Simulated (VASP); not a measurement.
# ZnS: thermal conductivity by swapped velocities (Müller-Plathe)

ZnS, F-43m (no. 216), 320 atoms in the cell. PBE, reverse non-equilibrium molecular dynamics; PAW potentials Zn, S (PBE set).

Ensemble: NVE with velocity swaps; Target temperature (K): 300; Forces from: machine-learned force field; Force field trained on: 24 atoms, 2x2x2 mesh.

## Input

INCAR.step1:
```
ML_LMLFF = True
ML_MODE = run
IBRION = 0
ISYM = 0
ML_OUTBLOCK = 10
TEBEG = 300
TEEND = 300
MDALGO = 3
LANGEVIN_GAMMA = 10 10
ISIF = 2
NSW = 4000
POTIM = 2.0
RANDOM_SEED = 969964 0 0
```

INCAR.step2:
```
ML_LMLFF = True
ML_MODE = run
IBRION = 0
ISYM = 0
ML_OUTBLOCK = 200
TEBEG = 300
TEEND = 300
MDALGO = 1
ANDERSEN_PROB = 0.0
ISIF = 2
NSW = 60000
POTIM = 2.0
RANDOM_SEED = 969964 0 0
FMP_ACTIVE = .TRUE. .TRUE.
FMP_DIRECTION = 3
FMP_SNUMBER = 12
FMP_SWAPNUM = 1
FMP_PERIOD = 200
```

KPOINTS:
```
k-points
0
Gamma
  1 1 1
```

POSCAR.step1:
```
ZnS
1.0
   10.8080000000      0.0000000000      0.0000000000
    0.0000000000     10.8080000000      0.0000000000
    0.0000000000      0.0000000000     54.0400000000
Zn S
160 160
Direct
    0.1250000000      0.1250000000      0.0250000000
    0.1250000000      0.1250000000      0.1250000000
    0.1250000000      0.1250000000      0.2250000000
    0.1250000000      0.1250000000      0.3250000000
    0.1250000000      0.1250000000      0.4250000000
    0.1250000000      0.1250000000      0.5250000000
    0.1250000000      0.1250000000      0.6250000000
    0.1250000000      0.1250000000      0.7250000000
    0.1250000000      0.1250000000      0.8250000000
    0.1250000000      0.1250000000      0.9250000000
    0.1250000000      0.6250000000      0.0250000000
    0.1250000000      0.6250000000      0.1250000000
    0.1250000000      0.6250000000      0.2250000000
    0.1250000000      0.6250000000      0.3250000000
    0.1250000000      0.6250000000      0.4250000000
    0.1250000000      0.6250000000      0.5250000000
    0.1250000000      0.6250000000      0.6250000000
    0.1250000000      0.6250000000      0.7250000000
    0.1250000000      0.6250000000      0.8250000000
    0.1250000000      0.6250000000      0.9250000000
    0.6250000000      0.1250000000      0.0250000000
    0.6250000000      0.1250000000      0.1250000000
    0.6250000000      0.1250000000      0.2250000000
    0.6250000000      0.1250000000      0.3250000000
    0.6250000000      0.1250000000      0.4250000000
    0.6250000000      0.1250000000      0.5250000000
    0.6250000000      0.1250000000      0.6250000000
    0.6250000000      0.1250000000      0.7250000000
    0.6250000000      0.1250000000      0.8250000000
    0.6250000000      0.1250000000      0.9250000000
    0.6250000000      0.6250000000      0.0250000000
    0.6250000000      0.6250000000      0.1250000000
    0.6250000000      0.6250000000      0.2250000000
    0.6250000000      0.6250000000      0.3250000000
    0.6250000000      0.6250000000      0.4250000000
    0.6250000000      0.6250000000      0.5250000000
    0.6250000000      0.6250000000      0.6250000000
    0.6250000000      0.6250000000      0.7250000000
    0.6250000000      0.6250000000      0.8250000000
    0.6250000000      0.6250000000      0.9250000000
    0.1250000000      0.3750000000      0.0750000000
    0.1250000000      0.3750000000      0.1750000000
    0.1250000000      0.3750000000      0.2750000000
    0.1250000000      0.3750000000      0.3750000000
    0.1250000000      0.3750000000      0.4750000000
    0.1250000000      0.3750000000      0.5750000000
    0.1250000000      0.3750000000      0.6750000000
    0.1250000000      0.3750000000      0.7750000000
    0.1250000000      0.3750000000      0.8750000000
    0.1250000000      0.3750000000      0.9750000000
    0.1250000000      0.8750000000      0.0750000000
    0.1250000000      0.8750000000      0.1750000000
    0.1250000000      0.8750000000      0.2750000000
    0.1250000000      0.8750000000      0.3750000000
    0.1250000000      0.8750000000      0.4750000000
    0.1250000000      0.8750000000      0.5750000000
    0.1250000000      0.8750000000      0.6750000000
    0.1250000000      0.8750000000      0.7750000000
    0.1250000000      0.8750000000      0.8750000000
    0.1250000000      0.8750000000      0.9750000000
    0.6250000000      0.3750000000      0.0750000000
    0.6250000000      0.3750000000      0.1750000000
    0.6250000000      0.3750000000      0.2750000000
    0.6250000000      0.3750000000      0.3750000000
    0.6250000000      0.3750000000      0.4750000000
    0.6250000000      0.3750000000      0.5750000000
    0.6250000000      0.3750000000      0.6750000000
    0.6250000000      0.3750000000      0.7750000000
    0.6250000000      0.3750000000      0.8750000000
[... 199 lines left out ...]
    0.7500000000      0.0000000000      0.8500000000
    0.7500000000      0.0000000000      0.9500000000
    0.7500000000      0.5000000000      0.0500000000
    0.7500000000      0.5000000000      0.1500000000
    0.7500000000      0.5000000000      0.2500000000
    0.7500000000      0.5000000000      0.3500000000
    0.7500000000      0.5000000000      0.4500000000
    0.7500000000      0.5000000000      0.5500000000
    0.7500000000      0.5000000000      0.6500000000
    0.7500000000      0.5000000000      0.7500000000
    0.7500000000      0.5000000000      0.8500000000
    0.7500000000      0.5000000000      0.9500000000
    0.2500000000      0.2500000000      0.0000000000
    0.2500000000      0.2500000000      0.1000000000
    0.2500000000      0.2500000000      0.2000000000
    0.2500000000      0.2500000000      0.3000000000
    0.2500000000      0.2500000000      0.4000000000
    0.2500000000      0.2500000000      0.5000000000
    0.2500000000      0.2500000000      0.6000000000
    0.2500000000      0.2500000000      0.7000000000
    0.2500000000      0.2500000000      0.8000000000
    0.2500000000      0.2500000000      0.9000000000
    0.2500000000      0.7500000000      0.0000000000
    0.2500000000      0.7500000000      0.1000000000
    0.2500000000      0.7500000000      0.2000000000
    0.2500000000      0.7500000000      0.3000000000
    0.2500000000      0.7500000000      0.4000000000
    0.2500000000      0.7500000000      0.5000000000
    0.2500000000      0.7500000000      0.6000000000
    0.2500000000      0.7500000000      0.7000000000
    0.2500000000      0.7500000000      0.8000000000
    0.2500000000      0.7500000000      0.9000000000
    0.7500000000      0.2500000000      0.0000000000
    0.7500000000      0.2500000000      0.1000000000
    0.7500000000      0.2500000000      0.2000000000
    0.7500000000      0.2500000000      0.3000000000
    0.7500000000      0.2500000000      0.4000000000
    0.7500000000      0.2500000000      0.5000000000
    0.7500000000      0.2500000000      0.6000000000
    0.7500000000      0.2500000000      0.7000000000
    0.7500000000      0.2500000000      0.8000000000
    0.7500000000      0.2500000000      0.9000000000
    0.7500000000      0.7500000000      0.0000000000
    0.7500000000      0.7500000000      0.1000000000
    0.7500000000      0.7500000000      0.2000000000
    0.7500000000      0.7500000000      0.3000000000
    0.7500000000      0.7500000000      0.4000000000
    0.7500000000      0.7500000000      0.5000000000
    0.7500000000      0.7500000000      0.6000000000
    0.7500000000      0.7500000000      0.7000000000
    0.7500000000      0.7500000000      0.8000000000
    0.7500000000      0.7500000000      0.9000000000
```

Commands (each step's output is kept before the next begins):
```
cat potpaw_PBE.64/Zn/POTCAR potpaw_PBE.64/S/POTCAR > POTCAR
cp ../ML_FF ML_FF
cp INCAR.step1 INCAR
cp POSCAR.step1 POSCAR
mpirun -np 8 vasp_std > vasp.out
cp CONTCAR POSCAR
cp ../ML_FF ML_FF
cp INCAR.step2 INCAR
mpirun -np 8 vasp_std > vasp.out
```

## Result

- Thermal conductivity (W/(m K)): 0.62
- Temperature gradient (K/Å): 2.70
- Heat flux (W/m²): 1.67e10
- Energy moved per swap (eV): 0.097
- Length of the cell (Å): 54.0
- Mean temperature (K): 295

Temperature along the cell:

| Slab | Temperature (K) | Atoms |
|---|---|---|
| 1 | 255 | 25.0 |
| 2 | 268 | 24.0 |
| 3 | 281 | 30.9 |
| 4 | 294 | 25.1 |
| 5 | 307 | 24.0 |
| 6 | 307 | 31.0 |
| 7 | 316 | 25.0 |
| 8 | 329 | 24.0 |
| 9 | 309 | 30.5 |
| 10 | 303 | 25.5 |
| 11 | 284 | 24.0 |
| 12 | 272 | 31.0 |

REPORT:
```
MDALGO =   1
         ANDERSEN_PROB =  0.00000000
           FMP_SNUMBER =   12
         FMP_DIRECTION =  3
            FMP_PERIOD =     200
           FMP_SWAPNUM =     1
            FMP_ACTIVE =  T T
               SCALING =       0
                 CNEXP =     9.000   14.000
           RANDOM_SEED =            969964                0                0

   original number of atomic DOF:        957
   number of independent constraints:      0
   number of active DOF:                 957

========================================
         MD step No.     200
========================================

  >Mueller_Plathe_Method
   tat>        1       1   307.279
   tat>        2       2    84.415
   tat>        3       3   108.577
   tat>        4       4   241.608
   tat>        5       6  1090.385
   tat>        6       7    76.074
   tat>        7       8   151.526
   tat>        8       9   438.317
   tat>        9      10   220.829
   tat>       10      12   452.164
   tat>       11       1   606.449
   tat>       12       2   123.758
   tat>       13       3   119.746
   tat>       14       4   301.855
   tat>       15       6   522.702
   tat>       16       7   527.050
[... left out ...]
   tat>       44       5   396.524
   tat>       45       6    41.221
   tat>       46       7   839.472
   tat>       47       9    49.999
   tat>       48      10    11.235
   tat>       49      11   562.066
   tat>       50      12   683.094
   tat>       51       1    18.496
   tat>       52       3   561.777
   tat>       53       4   367.056
   tat>       54       5    89.766
   tat>       55       6   233.480
   tat>       56       7    57.811
   tat>       57       9   482.170
   tat>       58      10    81.880
   tat>       59      11    15.422
   tat>       60      12    83.463
   tat>       61       1   216.368
   tat>       62       3   233.489
   tat>       63       4    89.754
   tat>       64       5    64.943
   tat>       65       6   280.423
   tat>       66       7   442.178
   tat>       67       9   213.675
   tat>       68
```

REPORT.step1:
```
MDALGO =   3
        LANGEVIN_GAMMA =    10.000   10.000
               SCALING =       0
                 CNEXP =     9.000   14.000
           RANDOM_SEED =            969964                0                0

   original number of atomic DOF:        960
   number of independent constraints:      0
   number of active DOF:                 960

  Atomic velocities initialized by STEP_tb

========================================
         MD step No.      10
========================================

  >Energies
                    E_tot             E_pot             E_kin               EPS                ES
   e_b>   -0.10837842E+04   -0.10912417E+04    0.74574982E+01    0.00000000E+00    0.00000000E+00

  >Temperature
               T_sim     T_inst
   tmprt>    300.000    180.292

           RANDOM_SEED =            969964            21120                0

[... steps left out ...]

========================================
         MD step No.    4000
========================================

  >Energies
                    E_tot             E_pot             E_kin               EPS                ES
   e_b>   -0.10721857E+04   -0.10845840E+04    0.12398355E+02    0.00000000E+00    0.00000000E+00

  >Temperature
               T_sim     T_inst
   tmprt>    300.000    299.742

           RANDOM_SEED =            969964           681920                7
```

OSZICAR:
```
200 T=   301. E= -.10720323E+04 F= -.10844552E+04 E0= -.10844552E+04  EK= 0.12423E+02 SP= 0.00E+00 SK= 0.00E+00
    400 T=   303. E= -.10720362E+04 F= -.10845220E+04 E0= -.10845220E+04  EK= 0.12486E+02 SP= 0.00E+00 SK= 0.00E+00
    600 T=   290. E= -.10720340E+04 F= -.10840035E+04 E0= -.10840035E+04  EK= 0.11970E+02 SP= 0.00E+00 SK= 0.00E+00
    800 T=   295. E= -.10720350E+04 F= -.10842100E+04 E0= -.10842100E+04  EK= 0.12175E+02 SP= 0.00E+00 SK= 0.00E+00
   1000 T=   296. E= -.10720340E+04 F= -.10842430E+04 E0= -.10842430E+04  EK= 0.12209E+02 SP= 0.00E+00 SK= 0.00E+00
   1200 T=   298. E= -.10720359E+04 F= -.10843140E+04 E0= -.10843140E+04  EK= 0.12278E+02 SP= 0.00E+00 SK= 0.00E+00
   1400 T=   291. E= -.10720327E+04 F= -.10840156E+04 E0= -.10840156E+04  EK= 0.11983E+02 SP= 0.00E+00 SK= 0.00E+00
   1600 T=   304. E= -.10720344E+04 F= -.10845622E+04 E0= -.10845622E+04  EK= 0.12528E+02 SP= 0.00E+00 SK= 0.00E+00
   1800 T=   294. E= -.10720332E+04 F= -.10841558E+04 E0= -.10841558E+04  EK= 0.12123E+02 SP= 0.00E+00 SK= 0.00E+00
   2000 T=   287. E= -.10720305E+04 F= -.10838831E+04 E0= -.10838831E+04  EK= 0.11853E+02 SP= 0.00E+00 SK= 0.00E+00
[... left out ...]
  50800 T=   278. E= -.10720283E+04 F= -.10835013E+04 E0= -.10835013E+04  EK= 0.11473E+02 SP= 0.00E+00 SK= 0.00E+00
  52400 T=   288. E= -.10720265E+04 F= -.10838935E+04 E0= -.10838935E+04  EK= 0.11867E+02 SP= 0.00E+00 SK= 0.00E+00
  53800 T=   292. E= -.10720311E+04 F= -.10840865E+04 E0= -.10840865E+04  EK= 0.12055E+02 SP= 0.00E+00 SK= 0.00E+00
  55400 T=   279. E= -.10720332E+04 F= -.10835393E+04 E0= -.10835393E+04  EK= 0.11506E+02 SP= 0.00E+00 SK= 0.00E+00
  57000 T=   281. E= -.10720302E+04 F= -.10836037E+04 E0= -.10836037E+04  EK= 0.11574E+02 SP= 0.00E+00 SK= 0.00E+00
  58400 T=   297. E= -.10720320E+04 F= -.10842978E+04 E0= -.10842978E+04  EK= 0.12266E+02 SP= 0.00E+00 SK= 0.00E+00
  60000 T=   277. E= -.10720319E+04 F= -.10834513E+04 E0= -.10834513E+04  EK= 0.11419E+02 SP= 0.00E+00 SK= 0.00E+00
```

OSZICAR.step1:
```
10 T=   180. E= -.10837842E+04 F= -.10912417E+04 E0= -.10912417E+04  EK= 0.74575E+01 SP= 0.00E+00 SK= 0.00E+00
     20 T=   174. E= -.10815821E+04 F= -.10887587E+04 E0= -.10887587E+04  EK= 0.71766E+01 SP= 0.00E+00 SK= 0.00E+00
     30 T=   222. E= -.10798967E+04 F= -.10890956E+04 E0= -.10890956E+04  EK= 0.91989E+01 SP= 0.00E+00 SK= 0.00E+00
     40 T=   191. E= -.10784441E+04 F= -.10863345E+04 E0= -.10863345E+04  EK= 0.78903E+01 SP= 0.00E+00 SK= 0.00E+00
     50 T=   232. E= -.10765826E+04 F= -.10861827E+04 E0= -.10861827E+04  EK= 0.96001E+01 SP= 0.00E+00 SK= 0.00E+00
     60 T=   234. E= -.10756981E+04 F= -.10853651E+04 E0= -.10853651E+04  EK= 0.96670E+01 SP= 0.00E+00 SK= 0.00E+00
     70 T=   249. E= -.10749063E+04 F= -.10851916E+04 E0= -.10851916E+04  EK= 0.10285E+02 SP= 0.00E+00 SK= 0.00E+00
     80 T=   285. E= -.10740276E+04 F= -.10858314E+04 E0= -.10858314E+04  EK= 0.11804E+02 SP= 0.00E+00 SK= 0.00E+00
     90 T=   281. E= -.10730029E+04 F= -.10846061E+04 E0= -.10846061E+04  EK= 0.11603E+02 SP= 0.00E+00 SK= 0.00E+00
    100 T=   286. E= -.10727292E+04 F= -.10845737E+04 E0= -.10845737E+04  EK= 0.11844E+02 SP= 0.00E+00 SK= 0.00E+00
[... left out ...]
   3390 T=   286. E= -.10725238E+04 F= -.10843429E+04 E0= -.10843429E+04  EK= 0.11819E+02 SP= 0.00E+00 SK= 0.00E+00
   3490 T=   270. E= -.10733261E+04 F= -.10844760E+04 E0= -.10844760E+04  EK= 0.11150E+02 SP= 0.00E+00 SK= 0.00E+00
   3590 T=   281. E= -.10722935E+04 F= -.10839367E+04 E0= -.10839367E+04  EK= 0.11643E+02 SP= 0.00E+00 SK= 0.00E+00
   3690 T=   287. E= -.10723133E+04 F= -.10841704E+04 E0= -.10841704E+04  EK= 0.11857E+02 SP= 0.00E+00 SK= 0.00E+00
   3800 T=   315. E= -.10701929E+04 F= -.10832153E+04 E0= -.10832153E+04  EK= 0.13022E+02 SP= 0.00E+00 SK= 0.00E+00
   3900 T=   306. E= -.10717316E+04 F= -.10844089E+04 E0= -.10844089E+04  EK= 0.12677E+02 SP= 0.00E+00 SK= 0.00E+00
   4000 T=   300. E= -.10721857E+04 F= -.10845840E+04 E0= -.10845840E+04  EK= 0.12398E+02 SP= 0.00E+00 SK= 0.00E+00
```

Limits: the forces come from a machine-learned force field (ML_FF) trained on 24 atoms, 2x2x2 mesh in a run that isn't shown, not from a calculation at each step; phonons with free paths longer than the cell are missing, so the conductivity lies far below the bulk's, by a factor of ten to a hundred and more in good conductors, and single runs scatter by up to a third; cells of several lengths, 1/conductivity against 1/length, lead to the bulk value.

VASP 6.6.1 took 1370 s on 8 cores (Intel Xeon Platinum 8375C @ 2.90GHz (Ice Lake)), a shared host.
